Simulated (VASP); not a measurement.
# Ti2C (I4_1/amd) in VASP: further runs

Runs on Ti2C. Level: PBE. Tasks: relaxation of cell and atoms.

Program: VASP 6.6.1. These are calculated values, not measurements. Logs are shortened: lines on timing, memory, paths and dates and some standing lists are left out, and cuts for length are marked.

## 1. Starting point

The structure is tetragonal, space group I4_1/amd (No. 141). Conventional cell: a = 4.280 Å, b = 4.280 Å, c = 8.580 Å, α = 90.00°, β = 90.00°, γ = 90.00°. Ti (site symmetry 2mm) is surrounded by 3 C at 2.06 to 2.14 Å. Around C (site symmetry -4m2) lie 6 Ti at 2.06 to 2.14 Å.

The cell was built by a generator and needn't be a form met in nature.

## 2. Relaxation of cell and atoms, PBE

The input, INCAR:

```
ALGO     = Fast           # electronic algorithm
EDIFF    = 1E-4           # SCF threshold, eV
EDIFFG   = -0.08          # ionic threshold
ENCUT    = 520            # plane-wave cutoff, eV
GGA      = PE             # functional
IBRION   = 2              # ionic algorithm
ISIF     = 3              # what is computed and relaxed
ISMEAR   = 0              # smearing method
KPAR     = 2            
LASPH    = True           # aspherical terms in the spheres
LCHARG   = False          # write CHGCAR
LREAL    = False          # projectors in reciprocal space
LWAVE    = False          # write WAVECAR
NELM     = 60             # most SCF steps
NSW      = 24             # ionic steps
PREC     = Normal         # precision mode
SIGMA    = 0.15           # smearing width, eV
```

The input, KPOINTS:

```
k-points
0
Gamma
  6 6 6
```

The input, POSCAR:

```
Ti2C
1.0
   -2.1400000000      2.1400000000      4.2900000000
    2.1400000000     -2.1400000000      4.2900000000
    2.1400000000      2.1400000000     -4.2900000000
Ti C
4 2
Direct
    0.5100000000      0.0100000000      0.5000000000
    0.9900000000      0.4900000000      0.5000000000
    0.7600000000      0.7600000000      0.0000000000
    0.2400000000      0.2400000000      0.0000000000
    0.7500000000      0.2500000000      0.5000000000
    0.0000000000      0.0000000000      0.0000000000
```

Potentials or basis: VASP PAW PBE potentials, release 64 (Ti_sv, C).

On the command line:

```console
> cat potpaw_PBE.64/Ti_sv/POTCAR potpaw_PBE.64/C/POTCAR > POTCAR
> mpirun -np 2 vasp_std > vasp.out
```

OUTCAR:

```text
EDIFF = 1E-4
   EDIFFG = -0.08
   ENCUT = 520
   GGA = PE
   IBRION = 2
   ISIF = 3
   ISMEAR = 0
   LASPH = True
   LREAL = False
   NELM = 60
   NSW = 24
   PREC = Normal

 ion  position               nearest neighbor table
   1  0.510  0.010  0.500-   5 2.06   6 2.14   6 2.14   4 2.91   4 2.91
   2  0.990  0.490  0.500-   5 2.06   6 2.14   6 2.14   3 2.91   3 2.91
   3  0.760  0.760  0.000-   6 2.06   5 2.14   5 2.14   2 2.91   2 2.91
   4  0.240  0.240  0.000-   6 2.06   5 2.14   5 2.14   1 2.91   1 2.91
   5  0.750  0.250  0.500-   1 2.06   2 2.06   3 2.14   4 2.14   3 2.14   4 2.14
   6  0.000  0.000  0.000-   3 2.06   4 2.06   1 2.14   2 2.14   1 2.14   2 2.14

  LATTYP: Found a body centered tetragonal cell.
 ALAT       =     4.2800000000
 C/A-ratio  =     2.0046728972

  Lattice vectors:

 A1 = (  -2.1400000000,   2.1400000000,   4.2900000000)
 A2 = (   2.1400000000,  -2.1400000000,   4.2900000000)
 A3 = (   2.1400000000,   2.1400000000,  -4.2900000000)

Analysis of symmetry for initial positions (statically):
=====================================================================
 Subroutine PRICEL returns:
 Original cell was already a primitive cell.

 Routine SETGRP: Setting up the symmetry group for a
 body centered tetragonal supercell.

 Subroutine GETGRP returns: Found 16 space group operations
 (whereof  8 operations were pure point group operations)
 out of a pool of 16 trial point group operations.

The static configuration has the point symmetry D_2d.
 The point group associated with its full space group is D_4h.

Analysis of symmetry for dynamics (positions and initial velocities):
=====================================================================
 Subroutine PRICEL returns:
 Original cell was already a primitive cell.

 Routine SETGRP: Setting up the symmetry group for a
 body centered tetragonal supercell.

 Subroutine GETGRP returns: Found 16 space group operations
 (whereof  8 operations were pure point group operations)
 out of a pool of 16 trial point group operations.

The dynamic configuration has the point symmetry D_2d.
 The point group associated with its full space group is D_4h.

 Subroutine INISYM returns: Found 16 space group operations
 (whereof  8 operations are pure point group operations),
 and found     1 'primitive' translations

----------------------------------------------------------------------------------------

                                     Primitive cell

  volume of cell :      78.5859

[... 103 lines left out ...]
   ISYM   =      2    0-nonsym 1-usesym 2-fastsym
   POTIM  = 0.5000    time-step for ionic-motion
   TEBEG  =    0.0;   TEEND  =   0.0 temperature during run
   PSTRESS=    0.0 pullay stress
   NELECT =      56.0000    total number of electrons
   NUPDOWN=      -1.0000    fix difference up-down
   EMIN   =  10.00;   EMAX   =-10.00  energy-range for DOS
   EFERMI =   0.00;   METHOD = LEGACY
   ISMEAR =     0;   SIGMA  =   0.15  broadening in eV -4-tet -1-fermi 0-gaus
   EFERMI_NEDOS =   21; number of points for ismear=-14 and -15
   IALGO  =     68    algorithm
   IMIX   =      4    mixing-type and parameters
     AMIX     =   0.40;   BMIX     =  1.00
     AMIX_MAG =   1.60;   BMIX_MAG =  1.00
  volume/ion in A,a.u.               =      13.10        88.39
  Fermi-wavevector in a.u.,A,eV,Ry     =   1.462253  2.763258 29.091763  2.138184
  Thomas-Fermi vector in A             =   2.578488
   LORBIT       =      0    0 simple, 1 ext, 2 COOP (PROOUT), +10 PAW based schemes
   GGA     = PE    functional components
   LHFCALC =     F    Hartree Fock is set to
   AEXX    =    0.0000 exact exchange contribution
   IVDW    =     0    specifies the selected vdW correction
   LEPSILON=     F    determine dielectric tensor
   LRPA    =     F    only Hartree local field effects (RPA)
 conjugate gradient relaxation of ions
 non-spin polarized calculation
 RMM-DIIS sequential band-by-band and
 Gauss-broadening in eV      SIGMA  =   0.15
  energy-cutoff  :      520.00
  volume of cell :       78.59
 maximum number of plane-waves:      2144
   NGX = 19   NGY = 19   NGZ = 19

--------------------------------------- Ionic step        1  -------------------------------------------

 number of electron      55.9999964 magnetization

 Free energy of the ion-electron system (eV)
  ---------------------------------------------------
  ext. energy  EPLUGINS =         0.00000000
  ---------------------------------------------------
  free energy    TOTEN  =       -53.34195091 eV

  energy without entropy =      -53.28973790  energy(sigma->0) =      -53.31584441

------------------------ aborting loop because EDIFF is reached ----------------------------------------

  FORCE on cell =-STRESS in cart. coord.  units (eV):
  Direction    XX          YY          ZZ          XY          YZ          ZX
  --------------------------------------------------------------------------------------
  -------------------------------------------------------------------------------------
  Total        0.0810700      0.0810700      4.4168312      0.0000000      0.0000000     -0.0000000
  in kB        1.6528216      1.6528216     90.0485138      0.0000000      0.0000000     -0.0000000
  external PRESSURE =      31.1180524 kB  Pullay stress =       0.0000000 kB
[... 307 lines left out ...]
--------------------------------------- Ionic step        9  -------------------------------------------

 number of electron      56.0000012 magnetization

 Free energy of the ion-electron system (eV)
  ---------------------------------------------------
  ext. energy  EPLUGINS =         0.00000000
  ---------------------------------------------------
  free energy    TOTEN  =       -53.42270205 eV

  energy without entropy =      -53.36856924  energy(sigma->0) =      -53.39563564

 E-fermi :   8.0318     XC(G=0): -11.7532

 val. band max:        8.0296513665   @ k =   0.3333   0.0000   0.0000
 cond. band min:       8.0496254535   @ k =  -0.3333   0.1667   0.0000
 fundamental gap:      0.0199740870
 Fermi energy:         8.0317799921

 k-point     1 :       0.0000    0.0000    0.0000
  band No.  band energies     occupation
      1     -48.6372      2.00000
      2     -48.5396      2.00000
      3     -48.5385      2.00000
      4     -48.5282      2.00000
      5     -25.0404      2.00000
      6     -24.9708      2.00000
[... 853 lines left out ...]
     32       9.7899      0.00000
     33       9.8252      0.00000

 [... further k-points ...]
[... 5 lines left out ...]
  --------------------------------------------------------------------------------------
  -------------------------------------------------------------------------------------
  Total        0.0620113      0.0620113     -0.0348267      0.0000000      0.0000000      0.0000000
  in kB        1.2355775      1.2355775     -0.6939231      0.0000000      0.0000000      0.0000000
  external PRESSURE =       0.5924107 kB  Pullay stress =       0.0000000 kB
[... 21 lines left out ...]
  FREE ENERGIE OF THE ION-ELECTRON SYSTEM (eV)
  ---------------------------------------------------
  free  energy   TOTEN  =       -53.4227020457 eV

  energy  without entropy=      -53.3685692357  energy(sigma->0) =      -53.39563564

 reached required accuracy - stopping structural energy minimisation
```

CONTCAR:

```text
Ti2C
   1.00000000000000
    -2.1255428831198051    2.1255428831198051    4.4495014583199080
     2.1255428831198051   -2.1255428831198051    4.4495014583199080
     2.1255428831198051    2.1255428831198051   -4.4495014583199080
  Ti              C
     4     2
Direct
     0.5134909381293735    0.0134909381293734    0.5000000000000000
     0.9865090618706265    0.4865090618706266    0.5000000000000000
     0.7634909381293735    0.7634909381293735    0.0000000000000000
     0.2365090618706266    0.2365090618706266    1.0000000000000000
     0.7500000000000000    0.2500000000000000    0.5000000000000000
     0.0000000000000000    0.0000000000000000    0.0000000000000000

  0.00000000E+00  0.00000000E+00  0.00000000E+00
  0.00000000E+00  0.00000000E+00  0.00000000E+00
  0.00000000E+00  0.00000000E+00  0.00000000E+00
  0.00000000E+00  0.00000000E+00  0.00000000E+00
  0.00000000E+00  0.00000000E+00  0.00000000E+00
  0.00000000E+00  0.00000000E+00  0.00000000E+00
```

Wall time 2.3 min (2 MPI ranks of AMD EPYC 9R45 (Zen 5), shared host); peak memory 0.19 GiB.

Results:

```
Free energy                            : -53.4227 eV
Relaxed volume                         : 13.40 Å³/atom
Relaxed cell                           : a = 5.370 Å, b = 5.370 Å, c = 5.370 Å, α = 133.36°, β = 133.36°, γ = 68.08°
Space group after relaxing (to 0.05 Å) : I4_1/amd (No. 141)
Energy gained by relaxing              : 13.5 meV/atom
Ionic steps                            : 9
Pressure after relaxing                : 0.1 GPa
Largest force after relaxing           : 0.048 eV/Å
Band gap on the k mesh                 : none (metal or under the smearing width)
```

Forces in eV/Å, atoms in the order of the input:
```
Ti   0.000  0.000  0.048
Ti   0.000  0.000 -0.048
Ti   0.000  0.000  0.048
Ti   0.000  0.000 -0.048
C    0.000  0.000  0.000
C    0.000  0.000  0.000
```

Step by step:
| step | energy change (eV) | largest force (eV/Å) | pressure (GPa) | volume (Å³) |
| --- | --- | --- | --- | --- |
| 1 | 0.0000 | 0.0397 | 3.11 | 78.59 |
| 2 | -0.0281 | 0.5688 | -3.79 | 81.48 |
| 3 | -0.0460 | 0.3355 | -2.49 | 80.33 |
| 4 | -0.0454 | 0.3007 | -1.03 | 80.14 |
| 5 | -0.0459 | 0.3345 | -0.71 | 80.21 |
| 6 | -0.0460 | 0.3433 | -1.29 | 80.27 |
| 7 | -0.0698 | 0.2051 | 0.55 | 79.78 |
| 8 | -0.0712 | 0.1775 | 1.01 | 79.65 |
| 9 | -0.0808 | 0.0476 | 0.06 | 80.41 |

Final structure:
```yaml
crystal:
  lattice:
    - [-2.12554, 2.12554, 4.44950]
    - [2.12554, -2.12554, 4.44950]
    - [2.12554, 2.12554, -4.44950]
  atoms:
    - { symbol: Ti, position: [0.51349, 0.01349, 0.50000] }
    - { symbol: Ti, position: [0.98651, 0.48651, 0.50000] }
    - { symbol: Ti, position: [0.76349, 0.76349, 0.00000] }
    - { symbol: Ti, position: [0.23651, 0.23651, 0.00000] }
    - { symbol: C, position: [0.75000, 0.25000, 0.50000] }
    - { symbol: C, position: [0.00000, 0.00000, 0.00000] }
```

Caveat: the relaxation stopped at a loose force limit of 0.08 eV/Å, so its end isn't a converged minimum.

## 3. Relaxation of cell and atoms, PBE

This run uses another cell than the first one, of 13.53 Å³/atom, 1.033 times its volume.

INCAR is that of step 2.

The input, KPOINTS:

```
k-points
0
Gamma
  4 4 4
```

The input, POSCAR:

```
Ti2C
1.0
    0.0000000000      3.4367934400      3.4367934400
    3.4367934400      0.0000000000      3.4367934400
    3.4367934400      3.4367934400      0.0000000000
Ti C
4 2
Direct
    0.1250000000      0.1250000000      0.1250000000
    0.1250000000      0.1250000000      0.6250000000
    0.1250000000      0.6250000000      0.1250000000
    0.6250000000      0.1250000000      0.1250000000
    0.5000000000      0.5000000000      0.5000000000
    0.7500000000      0.7500000000      0.7500000000
```

Potentials or basis: VASP PAW PBE potentials, release 64 (Ti_sv, C).

On the command line:

```console
> cat potpaw_PBE.64/Ti_sv/POTCAR potpaw_PBE.64/C/POTCAR > POTCAR
> mpirun -np 2 vasp_std > vasp.out
```

It took 18 s on 2 MPI ranks of AMD EPYC 9R45 (Zen 5), shared host; peak memory 0.14 GiB.

It converged, with:

* Free energy: -39.9251 eV
* Relaxed volume: 13.03 Å³/atom
* Relaxed cell: a = 4.800 Å, b = 4.800 Å, c = 4.800 Å, α = 60.00°, β = 60.00°, γ = 60.00°
* Space group after relaxing (to 0.05 Å): Fd-3m (No. 227)
* Energy gained by relaxing: 2.6 meV/atom
* Ionic steps: 2
* Pressure after relaxing: 0.5 GPa
* Band gap on the k mesh: none (metal or under the smearing width)

Step by step:
```
step  energy change (eV)  largest force (eV/Å)  pressure (GPa)  volume (Å³)
   1              0.0000                0.0000           -3.06        81.19
   2             -0.0157                0.0000            0.46        78.19
```

Final structure:
```yaml
crystal:
  lattice:
    - [0.00000, 3.39394, 3.39394]
    - [3.39394, 0.00000, 3.39394]
    - [3.39394, 3.39394, 0.00000]
  atoms:
    - { symbol: Ti, position: [0.12500, 0.12500, 0.12500] }
    - { symbol: Ti, position: [0.12500, 0.12500, 0.62500] }
    - { symbol: Ti, position: [0.12500, 0.62500, 0.12500] }
    - { symbol: Ti, position: [0.62500, 0.12500, 0.12500] }
    - { symbol: C, position: [0.50000, 0.50000, 0.50000] }
    - { symbol: C, position: [0.75000, 0.75000, 0.75000] }
```

Levels at points of the mesh, in eV from the Fermi level:
| k point | band 25 | band 26 | band 27 | band 28 | band 29 | band 30 | band 31 | band 32 |
| --- | --- | --- | --- | --- | --- | --- | --- | --- |
| (0.00, 0.00, 0.00) | -1.95 | -0.77 | -0.77 | -0.40 | -0.40 | -0.40 | 2.47 | 3.46 |
| (0.50, 0.00, 0.00) | -0.97 | -0.97 | -0.50 | 0.36 | 0.90 | 1.10 | 1.11 | 1.38 |
| (0.50, 0.50, 0.00) | -1.42 | -1.42 | -0.06 | -0.06 | 0.90 | 0.90 | 1.50 | 1.56 |

Caveat: the k mesh is coarse (spacing up to 0.40 Å⁻¹), so the values aren't converged; the relaxation stopped at a loose force limit of 0.08 eV/Å, so its end isn't a converged minimum.

## 4. Relaxation of cell and atoms, PBE

INCAR is that of step 3.

The input, KPOINTS:

```
k-points
0
Gamma
  4 3 6
```

The input, POSCAR:

```
Ti2C
1.0
    4.8500000000      0.0000000000      0.0000000000
    0.0000000000      5.3000000000      0.0000000000
    0.0000000000      0.0000000000      3.0600000000
Ti C
4 2
Direct
    0.2500000000      0.8400000000      0.5000000000
    0.7500000000      0.1600000000      0.5000000000
    0.7500000000      0.6600000000      0.0000000000
    0.2500000000      0.3400000000      0.0000000000
    0.0000000000      0.0000000000      0.0000000000
    0.5000000000      0.5000000000      0.5000000000
```

On the command line:

```console
> cat potpaw_PBE.64/Ti_sv/POTCAR potpaw_PBE.64/C/POTCAR > POTCAR
> mpirun -np 2 vasp_std > vasp.out
```

It took 3.8 min on 2 MPI ranks of AMD EPYC 9R45 (Zen 5), shared host; peak memory 0.15 GiB.

Results (log left out):

```
Free energy                            : -53.6676 eV
Relaxed volume                         : 13.23 Å³/atom
Relaxed cell                           : a = 5.023 Å, b = 5.035 Å, c = 3.140 Å, α = 90.00°, β = 90.00°, γ = 90.00°
Space group after relaxing (to 0.05 Å) : P4_2/mnm (No. 136)
Energy gained by relaxing              : 51.9 meV/atom
Ionic steps                            : 21
Pressure after relaxing                : -0.1 GPa
Largest force after relaxing           : 0.024 eV/Å
Band gap on the k mesh                 : none (metal or under the smearing width)
```

Forces on the atoms (eV/Å):
```
Ti  -0.017  0.017  0.000
Ti   0.017 -0.017  0.000
Ti  -0.017 -0.017  0.000
Ti   0.017  0.017  0.000
C    0.000  0.000  0.000
C    0.000  0.000  0.000
```

Stress tensor (GPa, compression positive):
```
 0.59  0.00  0.00
 0.00 -0.68  0.00
 0.00  0.00 -0.10
```

Step by step:
```csv
step,energy change (eV),largest force (eV/Å),pressure (GPa),volume (Å³)
1,0.0000,0.4389,-1.36,78.66
2,-0.1118,0.2671,2.13,77.36
3,-0.1191,0.2250,3.09,76.97
4,-0.1391,0.2870,-1.98,79.45
5,-0.1441,0.2973,-1.18,78.72
6,-0.1440,0.2966,-0.57,78.57
7,-0.1622,0.2394,-0.49,78.77
8,-0.1841,0.3642,-0.40,79.20
9,-0.2032,0.2870,-0.23,79.11
10,-0.2459,0.1581,0.67,78.83
11,-0.2483,0.5981,2.47,78.27
12,-0.2626,0.2874,1.51,78.57
13,-0.2742,0.3010,0.64,78.98
14,-0.2871,0.3272,-1.62,79.98
15,-0.3007,0.2051,-1.17,79.87
16,-0.3063,0.1224,-0.95,79.79
17,-0.3082,0.0578,-0.45,79.64
18,-0.3090,0.0506,-0.63,79.70
19,-0.3092,0.0537,-0.63,79.68
20,-0.3092,0.0382,-0.65,79.69
21,-0.3113,0.0236,-0.06,79.39
```

Final structure:
```yaml
crystal:
  lattice:
    - [5.02267, 0.00000, 0.00000]
    - [0.00000, 5.03459, 0.00000]
    - [0.00000, 0.00000, 3.13973]
  atoms:
    - { symbol: Ti, position: [0.19978, 0.79751, 0.50000] }
    - { symbol: Ti, position: [0.80022, 0.20249, 0.50000] }
    - { symbol: Ti, position: [0.69978, 0.70249, 0.00000] }
    - { symbol: Ti, position: [0.30022, 0.29751, 0.00000] }
    - { symbol: C, position: [0.00000, 0.00000, 0.00000] }
    - { symbol: C, position: [0.50000, 0.50000, 0.50000] }
```

Levels at points of the mesh, in eV from the Fermi level:
| k point | band 26 | band 27 | band 28 | band 29 | band 30 | band 31 |
| --- | --- | --- | --- | --- | --- | --- |
| (0.00, 0.00, 0.00) | -0.87 | -0.07 | 0.77 | 0.91 | 1.15 | 1.20 |
| (0.50, 0.00, 0.00) | -1.21 | -0.19 | -0.19 | 1.32 | 1.32 | 1.69 |
| (0.00, 0.00, 0.50) | -0.72 | -0.65 | -0.65 | -0.60 | -0.60 | 2.35 |
| (0.50, 0.00, 0.50) | -1.01 | -0.70 | -0.70 | -0.11 | -0.11 | 2.15 |

Caveat: the k mesh is coarse (spacing up to 0.40 Å⁻¹), so the values aren't converged; the relaxation stopped at a loose force limit of 0.08 eV/Å, so its end isn't a converged minimum.

## 5. Summary

| k mesh | mesh quality | gap on the mesh (eV) | pressure (GPa) | relaxed volume (Å³/atom) | largest force (eV/Å) |
| --- | --- | --- | --- | --- | --- |
| 6 × 6 × 6 | not flagged | none | 0.1 | 13.40 | 0.05 |
| 4 × 4 × 4 | coarse | none | 0.5 | 13.03 | - |
| 4 × 3 × 6 | coarse | none | -0.1 | 13.23 | 0.02 |

Alike in all rows: task relaxation of cell and atoms; level PBE; potentials or basis VASP PAW PBE potentials, release 64 (Ti_sv, C); no spin polarisation; cell relaxed; cutoff (eV) 520; smearing gaussian 0.15 eV.

Caveats: some runs use coarse meshes; the relaxation stopped at a loose force limit of 0.08 eV/Å, so its end isn't a converged minimum.

Absolute energies hang on the potentials; compare differences alone.
